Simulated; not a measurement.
The calculation used DFT PBE, scalar-relativistic, plane waves, PAW. Cutoff 420 eV, Γ-centred meshes of about 0.25 Å⁻¹ or finer for metals and 0.3 Å⁻¹ for insulators (2π included), Gaussian smearing. No spin polarisation.

These are static total energies at zero pressure.

Two forms of LaAg4O2 were relaxed alike.

A. Space group C2/m (No. 12), monoclinic, a = 5.699 Å, b = 7.729 Å, c = 6.311 Å, β = 102.3°. La has 4 O at 2.40 Å, 4 Ag at 3.17 Å and 8 Ag at 3.65–3.82 Å; around Ag lie 2 O at 2.44–2.56 Å, 3 Ag at 2.71–2.78 Å, 2 Ag at 3.05 Å, 1 La at 3.17 Å and 2 La at 3.65–3.82 Å; O has 2 La at 2.40 Å, 4 Ag at 2.44–2.56 Å and 2 O at 2.85 Å.

B. Space group P-4m2 (No. 115), tetragonal, a = 3.778 Å, c = 10.143 Å. La is surrounded by 4 O at 2.29 Å, 4 Ag at 3.47 Å and 4 La at 3.78 Å; Ag on a site of symmetry 2mm is surrounded by 4 Ag at 2.87 Å, 4 O at 3.12 Å, 2 La at 3.47 Å and 4 Ag at 3.78 Å; Ag on a site of symmetry -4m2 is surrounded by 4 Ag at 2.67 Å and 4 Ag at 2.87 Å; Ag on a second site of symmetry -4m2 has 4 Ag at 2.67 Å and 4 Ag at 2.87 Å; around O lie 2 La at 2.29 Å and 4 Ag at 3.12 Å.

Question: Which would you expect to be lower, and how large is the difference?

Answer: A is lower, by 30 meV/atom. A has space group C2/m (No. 12), 19.4 Å³/atom and no gap on its mesh; B has space group P-4m2 (No. 115), 20.7 Å³/atom and no gap. Counting Ag or La atoms around O (for each partner element, those within 1.25 times its shortest distance or 1.15 times the sum of covalent radii, where it is the nearest in units of that sum or under 1.3; a plus sign parts groups by distance over the sum of covalent radii), A has O 2+4 and B has O 2. The denser one is the lower, and pressure would at first widen the difference. Both come from trial cells of a structure search, whose lowest cell (R-3m, 18.4 Å³/atom) lies 232 meV/atom below the lower of the two.

The k mesh leaves some 4 meV/atom of noise in the energy of each metallic cell. In C2/m, P-4m2 an odd number of electrons in the primitive cell allows no gap without spin; a larger cell or a magnetic state could open one. Trial moments fell under 0.15 μB along the way in C2/m and P-4m2; another start might hold them. Cells relaxed within their symmetry can be saddle points. Some structure types and database cells were kept out of the candidates from the start, so a known form may be missing.

Wall-clock times with 7 atoms in the input, where recorded: PBE single point (4 runs), 26 to 39 s each; PBE cell relaxation (3 runs), 4.5 to 8.5 min each. They ran on one thread of AMD EPYC 7R43 (Zen 3). Launch command: `dft run input.yaml --threads 1 --pin off --max-ram 2560MiB --backend cpu --events-out ev --progress --plain --runs-dir out`. The times give a sense of scale, and aren't a controlled comparison. The hosts were shared, so the times are rough. The program was a development build.
